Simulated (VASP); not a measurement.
The system is GaF.

```
Ga F
1.0
     0.00000    2.57696    2.57696
     2.57696    0.00000    2.57696
     2.57696    2.57696    0.00000
Ga F
1 1
Direct
  0.25000 0.25000 0.25000
  0.00000 0.00000 0.00000
```

The cell was built by a generator and needn't be a form met in nature.

* Program: VASP 6.6.1
* Task: relaxation of cell and atoms
* Functional: revTPSS
* Potentials or basis: VASP PAW PBE potentials, release 64 (Ga_d, F)
* Cutoff: 600 eV
* k mesh: 9 × 9 × 9
* Occupations: gaussian, width 0.05 eV
* Spin: no spin polarisation

At the start: pressure 11.2 GPa; volume 17.11 Å³/atom.

Q: How do energy, volume and symmetry change on relaxing?

A: Over 4 steps the energy falls by 129.8 meV/atom and the volume is 21.58 Å³/atom (+26.1 %); space group F-43m (No. 216, to 0.05 Å).

The path:
```
step  energy change (eV)  largest force (eV/Å)  pressure (GPa)  volume (Å³)
   1              0.0000                0.0000           11.21        34.23
   2             -0.2420                0.0000            2.24        40.51
   3             -0.2573                0.0000           -0.74        44.16
   4             -0.2596                0.0000           -0.03        43.17
```

Final structure:
```
Ga F
1.0
     0.00000    2.78430    2.78430
     2.78430    0.00000    2.78430
     2.78430    2.78430    0.00000
Ga F
1 1
Direct
  0.25000 0.25000 0.25000
  0.00000 0.00000 0.00000
```

Caveat: the volume moved by over 15 % at a fixed basis, so the end points are rough; the PAW data sets were made with another functional, which shifts forces and pressure a little.

Time and hardware: the revTPSS cell relaxation behind this (2 atoms in its input) took 5 min of wall time on one MPI rank of Intel Xeon Platinum 8488C (Sapphire Rapids). Launch command: `mpirun -np 1 vasp_std > vasp.out`. The host was shared, so the time is rough.
